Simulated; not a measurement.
Level of theory: DFT PBE, scalar-relativistic, plane waves, PAW. Cutoff 420 eV, Γ-centred meshes of about 0.25 Å⁻¹ or finer for metals and 0.3 Å⁻¹ for insulators (2π included), Gaussian smearing. No spin polarisation.

These are static total energies at zero pressure.

Two forms of LuIn2BrO2 were relaxed alike.

A.

```cif
data_structure
_symmetry_space_group_name_H-M 'P-3m1'
_symmetry_Int_Tables_number 164
_cell_length_a 3.5059
_cell_length_b 3.5059
_cell_length_c 11.2868
_cell_angle_alpha 90.000
_cell_angle_beta 90.000
_cell_angle_gamma 120.000
_cell_volume 120.15
loop_
_atom_site_label
_atom_site_type_symbol
_atom_site_symmetry_multiplicity
_atom_site_Wyckoff_symbol
_atom_site_fract_x
_atom_site_fract_y
_atom_site_fract_z
_atom_site_occupancy
Lu1 Lu 1 b 0.00000 0.00000 0.50000 1
In1 In 2 d 0.66667 0.33333 0.21718 1
Br1 Br 1 a 0.00000 0.00000 0.00000 1
O1 O 2 d 0.66667 0.33333 0.59539 1
```

B.

```cif
data_structure
_symmetry_space_group_name_H-M 'P4/mmm'
_symmetry_Int_Tables_number 123
_cell_length_a 4.4428
_cell_length_b 4.4428
_cell_length_c 6.4152
_cell_angle_alpha 90.000
_cell_angle_beta 90.000
_cell_angle_gamma 90.000
_cell_volume 126.63
loop_
_atom_site_label
_atom_site_type_symbol
_atom_site_symmetry_multiplicity
_atom_site_Wyckoff_symbol
_atom_site_fract_x
_atom_site_fract_y
_atom_site_fract_z
_atom_site_occupancy
Lu1 Lu 1 c 0.50000 0.50000 0.00000 1
In1 In 2 g 0.00000 0.00000 0.25281 1
Br1 Br 1 d 0.50000 0.50000 0.50000 1
O1 O 2 f 0.00000 0.50000 0.00000 1
```

Question: Which form is favoured at zero pressure, and by what margin per atom?

Answer: A is lower, by 61 meV/atom. A has space group P-3m1 (No. 164), 20.0 Å³/atom and a gap of 0.08 eV on its mesh; B has space group P4/mmm (No. 123), 21.1 Å³/atom and a gap of 0.08 eV. The shortest distance is 2.29 Å (Lu–O) in A and 2.22 Å (Lu–O) in B. The denser one is the lower, and pressure would at first widen the difference. In A, Lu has 6 O at 2.29 Å, 6 Lu at 3.51 Å and 6 In at 3.78 Å; around In lie 3 O at 2.93 Å, 3 Br at 3.18 Å, 6 In at 3.51 Å and 3 Lu at 3.78 Å; Br is surrounded by 6 In at 3.18 Å and 6 Br at 3.51 Å; O is surrounded by 3 Lu at 2.29 Å and 3 In at 2.93 Å. In B, around Lu lie 4 O at 2.22 Å, 2 Br at 3.21 Å and 8 In at 3.54 Å; In has 4 O at 2.75 Å, 2 In at 3.17–3.24 Å, 4 Br at 3.52 Å and 4 Lu at 3.54 Å; Br is surrounded by 2 Lu at 3.21 Å and 8 In at 3.52 Å; O has 2 Lu at 2.22 Å and 4 In at 2.75 Å. Both come from trial cells of a structure search, whose lowest cell (P4mm, 22.2 Å³/atom) lies 74 meV/atom below the lower of the two.

Small gaps are read on the mesh alone, and bands can cross between its points. Cells relaxed within their symmetry can be saddle points. Some types were kept out of the candidates beforehand, so the set may lack a known form.

Timing: 3 of the runs behind this (PBE cell relaxation; inputs of 6 atoms) took 2 to 9.6 min of wall time each, on one thread of Intel Xeon at 2.7 GHz. Launch command: `dft run input.yaml --threads 1 --pin off --max-ram 2560MiB --backend cpu --events-out ev --progress --plain --runs-dir out`. The hosts were shared, so the times are rough. The program was a development build.
